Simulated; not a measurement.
A run of the program:

Contents of input.yaml:

```yaml
crystal:
  lattice:
    - [3.1825432, 0.0, 0.0]
    - [-1.5912716, 2.75616326, 0.0]
    - [0.0, 0.0, 3.10600448]
  atoms:
    - { symbol: Pr, position: [0.0, 0.0, 0.0], spin: 0.98 }
    - { symbol: O, position: [0.6666666667, 0.3333333333, 0.5] }
hamiltonian:
  xc: pbesol
  pseudopotentials: { kind: paw }
  hubbard: { sites: [{ species: Pr, l: f, u_eff: 2.0 }] }
magnetization:
  spin_polarized: true
kpoints:
  mp_grid: { grid: [7, 7, 6] }
scf:
  occupations: { method: gaussian, width: 0.05 }
output:
  forces: true
  stress: true
  eigenvalues: true
```

Potentials or basis: built-in PAW.

Command:

```bash
$ dft run input.yaml --threads 2 --pin off --max-ram 5632MiB --backend cpu --events-out ev --progress --plain --runs-dir out
```

Hardware: 2 threads of Arm Neoverse V2 (shared host).

**Question.** Estimate the wall time of this run.

**Answer.** Wall time 33 s on 2 threads of Arm Neoverse V2 (shared host), peak memory 0.37 GiB. Counts: scf iterations 27, plane waves 539, k points 32, bands 22.
